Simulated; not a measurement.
input.yaml

```yaml
crystal:
  lattice:
    - [3.265257631, 0.0, 0.0]
    - [-1.6326288155, 2.8277960584, 0.0]
    - [0.0, 0.0, 10.8158386384]
  atoms:
    - { symbol: Sn, position: [1.0, 1.0, 1.0] }
    - { symbol: Sn, position: [1.0, 1.0, 0.5] }
    - { symbol: Sn, position: [0.3333333333, 0.6666666667, 0.25] }
    - { symbol: Sn, position: [0.6666666667, 0.3333333333, 0.75] }
hamiltonian:
  xc: r2scan
  pseudopotentials:
    kind: paw
    paw:
      Sn: "pseudopotentials/Sn.paw"
basis:
  ecutwfc: 500
  fft_grid_basis: typed
kpoints:
  mp_grid: { grid: [12, 12, 4], shift: [0, 0, 0] }
magnetization:
  spin_polarized: false
scf:
  occupations: { method: fermi_dirac, width: 0.1 }
  lower_state_search: "off"
output:
  stress: true
```

Output

```
Engine: dft, x86_64-unknown-linux-gnu
Pseudopotentials: kind: paw
Pseudopotential: Sn, paw, valence charge 14, recommended cutoff 500 eV (meta_gga) 
Functional definition: r2SCAN
  parameter k0 = 0.174
  parameter k1 = 0.065
  parameter a1 = 4.9479
  exchange = r2scan_x(k0 = k0, k1 = k1, a1 = a1)
  correlation = r2scan_c
Crystal: 4 atoms, lattice volume = 99.868 Å³
Basis set: ecut = 500 eV, 2517 PW (Γ), exchange–correlation on 96×96×320 points (64 copies of the dense FFT grid, shifted against one another)
Bands: 32, of which v1, the nominal top of the filled ones, is band 28 counted from 1 (27 counted from 0)
Symmetry: 24 space group operations
Space group: P63/mmc (ITA 194), of the structure as read, at distance tolerance 4.6e-5 Å
k-points: 57 of 576
Non-local potential: Sn, projectors of the file, l = 0: 2, l = 1: 2, l = 2: 2, l = 3: 2
PAW form: soft (Blöchl's): semilocal exchange-correlation on the pseudo side does not see the compensation charge
PAW frozen core: Sn, regenerated for the run's functional (the file was generated under x = pbe(κ = 0.804, μ = 0.2195149727645171), c = pbe(β = 0.06672455060314922))
PAW one-centre angular grid: Sn, 590 points (default); XC on 249 of its mesh's 2787 points in the sphere
Initial density: superposition of atomic densities (neutral atoms: chi_scale 0, normalization atom), corrected by the library's trained network
Initial wavefunctions: pseudopotential atomic-orbital guess
Functional: x = r2scan, c = r2scan; τ floored in thin density (d = 2e-4 eV/Å³)
SCF iter   1: F=-24153.448496 eV  HF=-24153.419379 eV  |F-HF|=2.91e-2  |Δ(HF+E_count)|=         —  Δρ=5.58e-3  dr2=1.58e-2  dr2_τ=1.76e-3  ethr=1.77e-3  ⟨swp⟩=7.4  Hψ=17401  notcnv=0  defer=1
automatic band count: the SCF goes on with 36 bands, as 32 were too few: the levels above may hold too much charge
SCF iter   2: F=-24153.454781 eV  HF=-24153.453291 eV  |F-HF|=1.49e-3  |Δ(HF+E_count)|=   3.39e-2  Δρ=2.34e-3  dr2=3.59e-3  dr2_τ=8.42e-5  ethr=2.83e-5  ⟨swp⟩=2.0  Hψ=4720  notcnv=0  defer=68
SCF iter   3: F=-24153.455558 eV  HF=-24153.455057 eV  |F-HF|=5.00e-4  |Δ(HF+E_count)|=   1.77e-3  Δρ=1.02e-3  dr2=9.25e-4  dr2_τ=1.33e-5  ethr=6.40e-6  ⟨swp⟩=2.0  Hψ=2643  notcnv=0  defer=68
SCF iter   4: F=-24153.455854 eV  HF=-24153.455770 eV  |F-HF|=8.42e-5  |Δ(HF+E_count)|=   7.13e-4  Δρ=2.68e-4  dr2=8.17e-5  dr2_τ=4.31e-7  ethr=1.65e-6  ⟨swp⟩=2.4  Hψ=3209  notcnv=0  defer=68
SCF iter   5: F=-24153.455875 eV  HF=-24153.455871 eV  |F-HF|=4.28e-6  |Δ(HF+E_count)|=   1.01e-4  Δρ=7.96e-5  dr2=6.60e-6  dr2_τ=6.52e-8  ethr=1.46e-7  ⟨swp⟩=2.0  Hψ=2451  notcnv=0  defer=68
SCF iter   6: F=-24153.455877 eV  HF=-24153.455877 eV  |F-HF|=1.83e-7  |Δ(HF+E_count)|=   6.34e-6  Δρ=1.52e-5  dr2=4.80e-7  dr2_τ=5.46e-9  ethr=1.18e-8  ⟨swp⟩=2.0  Hψ=3606  notcnv=0  defer=68
SCF iter   7: F=-24153.455878 eV  HF=-24153.455878 eV  |F-HF|=2.11e-8  |Δ(HF+E_count)|=   9.40e-8  Δρ=5.78e-6  dr2=2.60e-8  dr2_τ=5.95e-10  ethr=1.79e-10  ⟨swp⟩=5.0  Hψ=6519  notcnv=0
SCF 1 converged in 7 iterations: F = -24153.455878 eV  dr2 = 2.60e-8
SCF converged after 7 iterations
Free energy (F): -24153.455878 eV
Harris-Foulkes:  -24153.455878 eV  (|F-HF|=2.11e-8)
Internal energy: -24153.375127 eV  (E = F + TS)
E sigma→0 (E₀):  -24153.415502 eV
Entropy (-TS):   -0.080750 eV (-20.188 meV/atom)
Fermi energy:    12.159090 eV
--- Per-component energies (eV) ---
  E_band       = -291.534131
  E_kinetic    = 747.681947
  E_local      = -3055.695502  (includes V_loc(G=0)·N_el)
  E_nonlocal   = -132.227470
  E_hartree    = 1995.239274
  E_xc         = -1502.456241
  E_vxc        = -423.409948  (∫ρ·V_xc dr)
  E_paw        = -16630.974523  (= ΣΔE_a)
  E_vpaw       = -1445.560666  (= ΣTr[D̂ρ^β])
  E_aug_tail   = -0.000001  (compensation charges beyond the density's cutoff)
  E_vtau       = 27.210923  (kinetic-family band-sum trace: ∫τ·v_τ [+ j·A + Jᵃ·Aᵃ] dr)
  E_ewald      = -5577.883890
  E_core_change = 2.941279  (= ΣΔE_core)
  E_smearing   = -0.080750  (= −TS)
  E_closure    = 0.000000  (closes the sum)
  Σ components = -24153.455878   (vs F -24153.455878, Δ=0.00e0)
--- Stress (GPa, compression-positive) ---
        5.428323       0.000000       0.000000
        0.000000       5.428323      -0.000000
        0.000000      -0.000000       5.133743
  P = ⅓ Tr σ = 5.3301 GPa (53.301 kbar)
```

Command:

```sh
dft run input.yaml --threads 1 --pin off --max-ram 3584MiB --backend cpu --events-out ev --progress --plain --runs-dir out
```

On 1 thread of Intel(R) Xeon(R) Platinum 8259CL CPU @ 2.50GHz (Skylake/Cascade Lake) (shared host) this took about 36 s of wall time and 35 s of CPU time.
